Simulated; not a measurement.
# AlAs: the cost of one run

Computed with an electronic-structure code (DFT PBE, scalar-relativistic, plane waves, PAW, unless a step's input says otherwise).

## Step 1: Starting point

The structure is orthorhombic, space group Pna2_1 (No. 33). Conventional cell: a = 7.074 Å, b = 3.803 Å, c = 6.399 Å, α = 90.00°, β = 90.00°, γ = 90.00°. Al (site symmetry 1) is surrounded by 4 As at 2.48 to 2.53 Å. Around As (site symmetry 1) lie 4 Al at 2.48 to 2.53 Å.

Coordinates:

```xyz
8
Lattice="7.0736 0.0000 0.0000 0.0000 3.8026 0.0000 0.0000 0.0000 6.3990" Properties=species:S:1:pos:R:3 pbc="T T T"
Al    6.4571    0.5047    3.6173
Al    4.1532    2.4059    0.4178
Al    0.6164    3.2979    0.4178
Al    2.9203    1.3966    3.6173
As    2.7778    0.4935    5.9812
As    6.3146    1.4078    5.9812
As    4.2958    3.3091    2.7817
As    0.7590    2.3948    2.7817
```

It is the end of an earlier relaxation with the same method, from a generated guess; it is a trial structure. At a tolerance of 0.02 Å it has space group Pna2_1 (No. 33); it has 21.51 Å³/atom, an uncorrected energy of -0.26 eV/atom over the elements.

## Step 2: Bands, states and charges

The input, input.yaml:

```yaml
crystal:
  lattice:
    - [7.0735845168, 0.0, 0.0]
    - [0.0, 3.8025683203, 0.0]
    - [0.0, 0.0, 6.3990329278]
  atoms:
    - { symbol: Al, position: [0.9128524014, 0.1327140033, 0.5652900363] }
    - { symbol: Al, position: [0.5871475986, 0.6327140033, 0.0652900363] }
    - { symbol: Al, position: [0.0871475986, 0.8672859967, 0.0652900363] }
    - { symbol: Al, position: [0.4128524014, 0.3672859967, 0.5652900363] }
    - { symbol: As, position: [0.3927014214, 0.1297852548, 0.9347099637] }
    - { symbol: As, position: [0.8927014214, 0.3702147452, 0.9347099637] }
    - { symbol: As, position: [0.6072985786, 0.8702147452, 0.4347099637] }
    - { symbol: As, position: [0.1072985786, 0.6297852548, 0.4347099637] }
basis:
  ecutwfc: 420
kpoints:
  mp_grid: { grid: [4, 8, 4] }
  band_path:
    path:
      - [[0.0, 0.0, 0.0], [0.5, 0.0, 0.0], [0.5, 0.5, 0.0], [0.0, 0.5, 0.0], [0.0, 0.0, 0.0], [0.0, 0.0, 0.5], [0.5, 0.0, 0.5], [0.5, 0.5, 0.5], [0.0, 0.5, 0.5], [0.0, 0.0, 0.5]]
      - [[0.5, 0.0, 0.0], [0.5, 0.0, 0.5]]
      - [[0.0, 0.5, 0.0], [0.0, 0.5, 0.5]]
      - [[0.5, 0.5, 0.0], [0.5, 0.5, 0.5]]
    npoints: 14
hamiltonian:
  xc: pbe
scf:
  occupations: { method: gaussian, width: 0.02 }
  n_extra_bands: 20
output:
  forces: true
  stress: true
  eigenvalues: true
  populations: true
  dos: { projected: true, de: 0.02, nscf_kmesh: { grid: [6, 12, 6] } }
  bader: true
  write_density: true
  write_potential: true
  elf: true
  volumetric_format: npy
```

Launch:

```
$ dft run input.yaml --threads 1 --pin off --max-ram 2560MiB --backend cpu --events-out ev --progress --plain --runs-dir out
```

**Question.** How long does this run take on 1 thread of Arm Neoverse V1, shared host, and how much memory does it need?

About 6 min, with a peak of 1 GiB.
